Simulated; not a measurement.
**LaBi (NiAs-type structure), explained**

Level of theory: DFT, PBE, scalar-relativistic, no spin polarisation; plane waves to 420 eV with PAW datasets, 8×8×4 k-mesh, Gaussian smearing of 0.05 eV. The datasets are the program's generated set soft_2.

This is a trial structure: such lanthanide and actinide compounds mostly take the rock-salt structure.

The relaxed structure (symmetry read at 0.01 Å). It takes space group P6_3/mmc (No. 194, hexagonal). Conventional cell: a = 4.654 Å, b = 4.654 Å, c = 8.158 Å, α = 90.00°, β = 90.00°, γ = 120.00°. La (site symmetry -3m) is surrounded by 6 Bi at 3.37 Å. Bi (site symmetry -6m2) has 6 La at 3.37 Å as nearest neighbours. (Neighbours are counted to 15 % beyond the shortest distance.)

Results at this level of theory:

* Volume: 38.26 Å³/atom
* Band gap: zero (metallic)
* Density of states at the Fermi level: about 0.07 states/(eV·atom) (so small a value isn't resolved on this mesh)
* Bader charges: La 1.43; Bi -1.43 e
* f electrons (orthogonalised atomic orbitals): La 0.18
* Formation energy from the elements (0 K, uncorrected): -0.93 eV/atom
* Bulk modulus (Birch–Murnaghan): 44 GPa
* Pressure derivative B0′: 4.2

Should it be a metal or an insulator?

Formal charges La³⁺, Bi³⁻ balance and leave closed shells on every ion, yet the run finds no gap: the anions' valence bands overlap the cations' empty bands by 0.3 eV on the mesh. Semilocal functionals make gaps too small, by up to about 1 eV in such compounds, so the real crystal may have a narrow gap or be a semimetal.

Bader charges against formal ones: La +1.43 (+3), Bi −1.43 (−3). The cations give up 48 % of the formal charge; Bader charges stay under formal ones because the anions' density reaches into the cations' basins, the more so the higher the formal charge and the softer the anion.

How stiff is it, in energy terms?

B0·V0 = 44.3 GPa × 38.26 Å³ = 10.58 eV/atom sets the scale: near the minimum ΔE ≈ ½ B0 V0 x², with x = V/V0 − 1, and a pressure of 0.4 GPa squeezes the volume by about 1 %. At the ends of the curve: x = −5.5 % predicts 15.9 meV/atom and the run gives 17.6; x = +10.0 % predicts 53.1 meV/atom and the run gives 45.0. Compression costs more and expansion less than the parabola says, since the crystal stiffens as it shrinks; B0′ measures that.

For elements this heavy, spin–orbit coupling would shift levels and gaps; it isn't included here.

Wall-clock times with 4 atoms in the input, where recorded: PBE fixed-volume relaxation (7 runs), 11 to 23 s each; PBE single point, 39 s. They ran on 2 threads of Arm Neoverse V1. Launch command: `dft run input.yaml --threads 2 --pin off --max-ram 2662MiB --backend cpu --events-out ev --progress --plain --runs-dir out`. Each time covers all that its run computed. The hosts were shared, so the times are rough. The program was a development build.
